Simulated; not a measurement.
What a trial cell of CaC3 relaxes into

Method: DFT PBE, scalar-relativistic, plane waves, PAW. Cutoff 420 eV, Γ-centred k mesh, Gaussian smearing, no spin polarisation in the final step.

The start puts CaC3 on the AlF3 structure type (R-3c, No. 167), with Ca in place of Al, C in place of F, at a guessed volume.

```
CELL_PARAMETERS angstrom
2.67304 1.54328 4.49841
-2.67304 1.54328 4.49841
0.00000 -3.08656 4.49841
ATOMIC_POSITIONS crystal
Ca 0.50000 0.50000 0.50000
Ca 0.00000 0.00000 0.00000
C 0.17750 0.32250 0.75000
C 0.75000 0.17750 0.32250
C 0.32250 0.75000 0.17750
C 0.82250 0.67750 0.25000
C 0.25000 0.82250 0.67750
C 0.67750 0.25000 0.82250
```

Cell and atoms relax at zero pressure; the relaxation can't lower the symmetry of the start. After a coarse first stage the cell is made exact in the group found at 0.06 Å.

Energies over the elements count from the elements' standard structures at the same level, with no empirical corrections.

Question: What does it relax into?

Answer: It keeps R-3c (No. 167), but not the shape of the type it started on. Conventional cell: a = 5.003 Å, c = 16.415 Å. Ca has 6 C at 2.60 Å; C has 2 C at 1.42 Å.

```cif
data_structure
_symmetry_space_group_name_H-M 'R-3c:H'
_symmetry_Int_Tables_number 167
_cell_length_a 5.0033
_cell_length_b 5.0033
_cell_length_c 16.4147
_cell_angle_alpha 90.000
_cell_angle_beta 90.000
_cell_angle_gamma 120.000
_cell_volume 355.86
loop_
_atom_site_label
_atom_site_type_symbol
_atom_site_symmetry_multiplicity
_atom_site_Wyckoff_symbol
_atom_site_fract_x
_atom_site_fract_y
_atom_site_fract_z
_atom_site_occupancy
Ca1 Ca 6 b 0.66667 0.33333 0.33333 1
C1 C 18 e 0.16395 0.00000 0.25000 1
```

Question: What are its volume, energy, density and gap?

Answer: The volume per atom is 14.83 Å³. The density is 2.13 g/cm³ and the energy over the elements is 0.706 eV/atom. The gap on the 6×6×6 mesh is 1.99 eV.

The final run used a 6×6×6 mesh on its 8-atom cell and 0.02 eV smearing. Symmetry constrained the relaxation, so the result can be a saddle point.

Cost: 3 runs of about 2.4 core-minutes in all, on Arm Neoverse V2 (shared hosts).